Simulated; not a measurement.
**LiH: a single-point run**

The task is a single-point run on LiH. The structure is shown as the input types it. The cell is built on a prototype (zincblende) and needn't be the phase found in nature.

Program: an electronic-structure code. Level of theory: density functional or hybrid calculation with the settings of its input, plane waves (as first typed). These are calculated values, not measurements.

1 further run of the same task is left out (it didn't finish).

## (1) The starting structure

The structure is cubic, space group F-43m (No. 216). Conventional cell: a = 4.290 Å, b = 4.290 Å, c = 4.290 Å, α = 90.00°, β = 90.00°, γ = 90.00°. Around Li (site symmetry -43m) lie 4 H at 1.86 Å. H (site symmetry -43m) has 4 Li at 1.86 Å as nearest neighbours.

Coordinates:

```xyz
2
Lattice="0.0000 2.1451 2.1451 2.1451 0.0000 2.1451 2.1451 2.1451 0.0000" Properties=species:S:1:pos:R:3 pbc="T T T"
Li    0.0000    0.0000    0.0000
H     1.0726    1.0726    1.0726
```

## (2) Input and run

The input, input.yaml:

```yaml
crystal:
  lattice:
    - [0.0, 2.1451220117, 2.1451220117]
    - [2.1451220117, 0.0, 2.1451220117]
    - [2.1451220117, 2.1451220117, 0.0]
  atoms:
    - { symbol: Li, position: [0.0, 0.0, 0.0] }
    - { symbol: H, position: [0.25, 0.25, 0.25] }
kpoints:
  mp_grid: { grid: [8, 8, 8] }
hamiltonian:
  xc: r2scan
scf:
  occupations: { method: fixed }
  n_extra_bands: 4
  convergence: { dr2_threshold: 1.0 }
  max_iter: 68
output:
  forces: true
  stress: true
  eigenvalues: true
```

Started as:

```sh
$ dft run input.yaml --threads 4 --pin off --max-ram 3686MiB --backend cpu --events-out ev --progress --plain --runs-dir out
```

Q: Will this input give a usable result? If not, why, and what should change?

The run converged and reported no error, with warnings (force scf threshold loose, stress scf threshold loose). Its log warns: «scf.convergence.dr2_threshold = 1e0 eV is looser than this run's default, which is 1e-7 eV or tighter. The error in the forces grows as the threshold's square root ...»

The threshold asked is loose, but the program put off the close and ended at dr2 = 4.9e-9, so little accuracy was lost here.

Run again and compare: delete scf.convergence.dr2_threshold (the default then holds).

Time and hardware: of two timed runs behind this (inputs of 2 atoms), the shorter took 2.2 s of wall time and the longer 3.2 s, on 4 threads (processor not recorded). For example: r2SCAN single point, 2.2 s. The program was a development build.
